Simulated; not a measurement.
# Ti3AlN (Pm-3m): scan of one input key

The task is a scan of one input key, for Ti3AlN (Pm-3m).

Computed with an electronic-structure code, driven from Python. Level of theory: DFT PBEsol, plane waves, PAW.

## Step 1: The structure

It takes space group Pm-3m (No. 221, cubic). Conventional cell: a = 4.117 Å, b = 4.117 Å, c = 4.117 Å, α = 90.00°, β = 90.00°, γ = 90.00°. Ti (site symmetry 4/mmm) has 2 N at 2.06 Å as nearest neighbours. Al (site symmetry m-3m) is surrounded by 12 Ti at 2.91 Å. N (site symmetry m-3m) is surrounded by 6 Ti at 2.06 Å.

ti3aln.extxyz, read by the script:

```xyz
5
Lattice="4.11700859 0.0 0.0 0.0 4.11700859 0.0 0.0 0.0 4.11700859" Properties=species:S:1:pos:R:3 pbc="T T T"
Ti    2.05850429    0.00000000    2.05850429
Ti    2.05850429    2.05850429    0.00000000
Ti    0.00000000    2.05850429    2.05850429
Al    0.00000000    0.00000000    0.00000000
N     2.05850429    2.05850429    2.05850429
```

## Step 2: Script

edit.py reads:

```python
"""Keys set on an Input object, for Ti3AlN."""

import warnings

import dft as az
import pandas as pd

warnings.simplefilter("ignore", az.DeckWarning)

system = az.Crystal.from_extxyz("ti3aln.extxyz")

calc = (
    system.calculation()
    .occupations(az.OccupationsMethod.COLD, width=0.15)
    .functional(az.Functional.PBESOL)
    .kpoints(spacing=0.29)
    .band_table()
)
typed = calc.input()
rows = []
for value in [2, 5, 10]:
    edited = typed.set(az.key.scf.mixing.ndim, value)
    rep = az.Session.from_dict(edited).plan().execute().report
    rows.append((value, rep["free_energy_ev"], rep["n_iterations"], len(rep["eigenvalues_ev"][0]) if "eigenvalues_ev" in rep else 0))
print(pd.DataFrame(rows, columns=["history", "F eV", "iterations", "bands listed"]).round(4).to_string(index=False))
```

## Step 3: The run

Launch:

```bash
$ python edit.py
```

What it wrote:

```text
 history      F eV  iterations  bands listed
       2 -8329.901           7            27
       5 -8329.901           7            27
      10 -8329.901           7            27
```

Run time: 6.7 s. Hardware: 1 thread of Arm Neoverse V2, shared host; peak memory 0.45 GiB.

## Step 4: What each run gave

The 3 runs, in the order started:

```
run  scf.mixing.ndim  energy from run 3 (meV/atom)  SCF cycles  CPU time (s)
  1                2                          0.00           7           1.9
  2                5                          0.00           7           1.7
  3               10                          0.00           7           1.7
```

Energies are free energies F = E - TS of the smeared occupations. 

## Step 5: Outcome

```
                              quantity           value
                         runs compared               3
       last run but one, from the last  -0.00 meV/atom
within 5 meV/atom of the last run from               2
```

In words: This key steers the way to self-consistency, not the converged energy. What to keep in mind:
- The run is spin-unpolarised.
- The mesh is modest for a metal, so energies can be off by several to tens of meV an atom and pressures by half a GPa or more; differences at equal mesh fare better.
- This cell is a computed structure, which may not be the phase found in nature.
